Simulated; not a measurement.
Fe started on a Zn site in zincblende ZnSe, 64 atoms, charge 0

Computed with an electronic-structure code, DFT, PBEsol, PAW, plane waves.

Command:

```sh
dft run in.yaml --threads 8 --pin off --max-ram 118750MiB --runs-dir r --events-out ev --progress --plain --backend cuda --devices 0, --max-vram 170GiB
```

The input less its lattice and atoms (starting moments on atoms near the defect: 4 μB in all):

```yaml
crystal:
  symmetry: { detect: false }
kpoints:
  mp_grid: { grid: [1, 1, 1], shift: [0.25, 0.25, 0.25] }
hamiltonian:
  xc: pbesol
magnetization:
  spin_polarized: true
scf:
  occupations: { method: fermi_dirac, width: 0.01 }
relax:
  f_tol: 0.03
  max_steps: 80
  escape_saddle: false
  adjacent_minimum: "off"
output:
  forces: true
  eigenvalues: true
  populations: true
```

Start:

```
Zn Fe Se
1.0
    11.26675    0.00000    0.00000
     0.00000   11.26675    0.00000
     0.00000    0.00000   11.26675
Zn Fe Se
31 1 32
Cartesian
  0.0196 0.0099 0.0078
  0.0051 0.0155 5.6596
  0.0301 5.6375 0.0175
  0.0112 5.6500 5.6202
  5.6228 0.0224 11.2619
  5.6164 0.0156 5.6447
  5.6107 5.6139 11.2361
  2.8211 2.8087 11.2588
  2.8207 2.8196 5.6416
  2.8110 8.4433 0.0019
  2.8258 8.4470 5.6469
  8.4694 2.7948 0.0061
  8.4128 2.7979 5.6323
  8.4602 8.4306 11.2662
  8.4451 8.4419 5.6128
  2.8039 11.2506 2.8163
  2.8450 11.2507 8.4504
  2.8064 5.5967 2.8192
  2.8402 5.6165 8.4338
  8.4533 11.2609 2.7987
  8.4470 11.2559 8.4567
  8.4226 5.6075 2.8316
  8.4036 5.5996 8.4491
  0.0091 2.8396 2.8668
  0.0004 2.7822 8.4502
  11.2434 8.4400 2.7998
  0.0032 8.4607 8.4426
  5.6109 2.7725 2.7976
  5.6709 2.8385 8.4125
  5.6216 8.4498 2.8273
  5.6593 8.4442 8.4613
  5.6153 5.6305 5.6401
  1.4128 1.3923 1.4242
  1.3813 1.3943 7.0429
  1.3856 7.0290 1.3948
  1.4259 7.0405 7.0585
  7.0599 1.3861 1.4095
  7.0030 1.4223 7.0371
  7.0472 7.0013 1.4008
  7.0568 7.0259 7.0213
  4.2205 4.2215 1.3910
  4.2116 4.2278 7.0231
  4.2118 9.8660 1.4278
  4.2130 9.8381 7.0628
  9.8282 4.2393 1.4138
  9.8734 4.2361 7.0488
  9.8353 9.8581 1.3980
  9.8606 9.8494 7.0500
  4.2384 1.4378 4.2263
  4.2329 1.4187 9.8656
  4.2162 7.0414 4.2141
  4.1845 7.0542 9.9070
  9.8772 1.3857 4.2223
  9.8344 1.4169 9.8994
  9.8887 7.0886 4.2114
  9.9010 7.0439 9.8563
  1.4416 4.2007 4.2498
  1.4114 4.2560 9.8933
  1.4149 9.8577 4.2327
  1.4043 9.8687 9.8657
  7.0448 4.2318 4.2549
  7.0660 4.2171 9.8762
  7.0216 9.8547 4.2323
  7.0531 9.8512 9.8638
```

Steps:

| step | energy less the first (eV) | largest force component (eV/Å) |
| --- | --- | --- |
| start | 0.000 | 0.525 |
| 1 | -0.235 | 0.202 |
| 2 | -0.276 | 0.017 |

A structure on the way, about -0.23 eV from the start:

```xyz
64
Lattice="11.2667 0.0000 0.0000 0.0000 11.2667 0.0000 0.0000 0.0000 11.2667" Properties=species:S:1:pos:R:3 pbc="T T T"
Zn    0.0179    0.0043    0.0070
Zn    0.0057    0.0147    5.6515
Zn    0.0258    5.6405    0.0035
Zn   11.2603    5.6443    5.6414
Zn    5.6242    0.0212   11.2661
Zn    5.6346    0.0083    5.6375
Zn    5.6227    5.6308   11.2630
Zn    2.8234    2.8137   11.2653
Zn    2.8172    2.8314    5.6389
Zn    2.8255    8.4325   11.2589
Zn    2.8171    8.4466    5.6355
Zn    8.4753    2.8074    0.0023
Zn    8.4267    2.8128    5.6280
Zn    8.4612    8.4383    0.0076
Zn    8.4425    8.4362    5.6324
Zn    2.8004   11.2482    2.8088
Zn    2.8407   11.2468    8.4551
Zn    2.8163    5.6184    2.8227
Zn    2.8201    5.6235    8.4449
Zn    8.4525   11.2637    2.8044
Zn    8.4575   11.2459    8.4695
Zn    8.4297    5.6135    2.8124
Zn    8.4232    5.6124    8.4476
Zn   11.2627    2.8255    2.8500
Zn    0.0035    2.8009    8.4377
Zn   11.2445    8.4327    2.8249
Zn   11.2537    8.4512    8.4551
Zn    5.6157    2.7898    2.8272
Zn    5.6686    2.8242    8.4255
Zn    5.6261    8.4536    2.8316
Zn    5.6555    8.4542    8.4485
Fe    5.6169    5.6260    5.6323
Se    1.4060    1.4103    1.4164
Se    1.4131    1.3996    7.0476
Se    1.4000    7.0391    1.4141
Se    1.4100    7.0449    7.0508
Se    7.0455    1.4113    1.4143
Se    7.0446    1.3995    7.0459
Se    7.0359    7.0385    1.4126
Se    7.0273    7.0114    7.0232
Se    4.2305    4.2179    1.4132
Se    4.2267    4.2380    7.0381
Se    4.2219    9.8558    1.4098
Se    4.2250    9.8491    7.0386
Se    9.8622    4.2298    1.4122
Se    9.8548    4.2208    7.0404
Se    9.8565    9.8546    1.4102
Se    9.8558    9.8557    7.0429
Se    4.2153    1.4078    4.2326
Se    4.2305    1.4191    9.8514
Se    4.2299    7.0284    4.2337
Se    4.2274    7.0433    9.8604
Se    9.8536    1.3951    4.2304
Se    9.8589    1.4128    9.8684
Se    9.8549    7.0414    4.2253
Se    9.8599    7.0326    9.8568
Se    1.4094    4.2252    4.2355
Se    1.4042    4.2187    9.8682
Se    1.4030    9.8564    4.2299
Se    1.4068    9.8554    9.8636
Se    7.0338    4.2431    4.2459
Se    7.0456    4.2246    9.8693
Se    7.0400    9.8543    4.2327
Se    7.0389    9.8503    9.8718
```

End:

```
Zn Fe Se
1.0
    11.26675    0.00000    0.00000
     0.00000   11.26675    0.00000
     0.00000    0.00000   11.26675
Zn Fe Se
31 1 32
Direct
  0.00020 0.99973 0.00050
  0.99995 0.99975 0.50057
  0.00003 0.49987 0.00018
  0.00007 0.49997 0.50041
  0.50020 0.99970 0.00030
  0.50001 0.99998 0.50042
  0.50011 0.49990 0.00044
  0.25032 0.24986 0.00067
  0.25014 0.25001 0.50087
  0.25002 0.74975 0.00051
  0.25017 0.74975 0.50025
  0.75012 0.24988 0.00040
  0.75018 0.24969 0.50027
  0.75016 0.74954 0.00038
  0.74936 0.74915 0.50101
  0.25005 0.99980 0.25037
  0.25022 0.99974 0.75052
  0.25009 0.50031 0.25046
  0.25042 0.49943 0.75041
  0.74995 0.99957 0.25034
  0.75027 0.99961 0.75057
  0.74991 0.49944 0.25065
  0.74943 0.50033 0.74966
  0.00024 0.24994 0.25062
  0.00001 0.24990 0.75046
  0.99974 0.74979 0.25057
  0.00016 0.74965 0.75036
  0.50025 0.25003 0.25070
  0.50036 0.25016 0.75013
  0.50012 0.74980 0.25055
  0.50015 0.74945 0.74989
  0.49920 0.49885 0.49878
  0.12492 0.12467 0.12529
  0.12488 0.12464 0.62540
  0.12461 0.62471 0.12528
  0.12521 0.62449 0.62524
  0.62487 0.12468 0.12527
  0.62496 0.12460 0.62520
  0.62487 0.62448 0.12543
  0.62214 0.62235 0.62291
  0.37505 0.37477 0.12544
  0.37651 0.37611 0.62374
  0.37492 0.87453 0.12530
  0.37483 0.87463 0.62511
  0.87492 0.37464 0.12530
  0.87482 0.37471 0.62515
  0.87475 0.87454 0.12512
  0.87462 0.87430 0.62520
  0.37477 0.12482 0.37532
  0.37507 0.12488 0.87501
  0.37604 0.62367 0.37634
  0.37487 0.62463 0.87526
  0.87482 0.12441 0.37509
  0.87483 0.12461 0.87531
  0.87462 0.62460 0.37545
  0.87462 0.62450 0.87479
  0.12507 0.37479 0.37532
  0.12502 0.37445 0.87529
  0.12485 0.87462 0.37525
  0.12486 0.87455 0.87520
  0.62409 0.37551 0.37654
  0.62491 0.37485 0.87519
  0.62480 0.87455 0.37552
  0.62480 0.87423 0.87498
```

The calculation finished and met its thresholds.

Time: 15 s of wall time on one NVIDIA GB200 with 8 processor threads, on a host shared with other runs; peak host memory 2.2 GiB.

Q: How much energy did the relaxation gain, and which atom moved most?

A: 0.28 eV in 2 steps, from a start with small random displacements; atom 55 (Se) moved 0.06 Å, the median atom 0.03 Å (drift of the whole cell removed).

The moment started at 4 μB and ended at 4.0 μB; no other spin state is shown. The one k point has no symmetry partners, which can distort the end along one axis.
